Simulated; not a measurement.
# Two states of CsFeO

```
O Fe Cs
1.0
     5.91754    0.07641    0.06114
     2.89246   -4.79380    0.09834
    -0.05271    0.06734   -5.05888
O Fe Cs
2 2 2
Cartesian
  5.8305 -1.0643 -3.7699
  2.8510 -3.5387 -1.1704
  2.8474 -4.6950 -4.9210
  5.8634 0.0835 -2.4882
  2.8846 -1.5783 -3.7137
  5.8330 -3.1282 -1.1419
```

Single point with PBE. Cutoff 420 eV, PAW datasets, 4×4×4 (shifted by 0.5, 0.5, 0.5 steps) k mesh, methfessel-paxton filling (width 0.1088 eV).

State A: Fe3 down, Fe4 up (collinear spin). State B: no moments (no spin polarisation).

Task: Which state is lower, and how do they differ?

Result: State A is lower by 262.9 meV an atom at zero smearing; in free energy at this smearing B lies +262.0 meV an atom from A.

| state | free energy (meV/atom) | largest moment in a small sphere (μB) | net moment (μB/cell) | gap on mesh (eV) | pressure (GPa) | largest force (eV/Å) |
| --- | --- | --- | --- | --- | --- | --- |
| A | 0.0 | 2.14 | 0.00 | 0.54 | 7.0 | 2.75 |
| B | 262.0 | 0.00 | 0.00 | 0.03 (under the smearing) | 2.4 | 1.58 |

Origin: a cell with some sites substituted, so it need not be a known compound. Caveats: an odd or shifted mesh can miss the band edges, so this level's true gap may be smaller; atoms or cell far from equilibrium; gaps of Fe, Co and Ni magnets come out low on these datasets; the k mesh is coarse if the cell is a metal.

Of two timed runs behind this (inputs of 6 atoms), the shorter needed 42 s of wall time and the longer 2.3 min, on one thread (processor not recorded). The program was a development build.
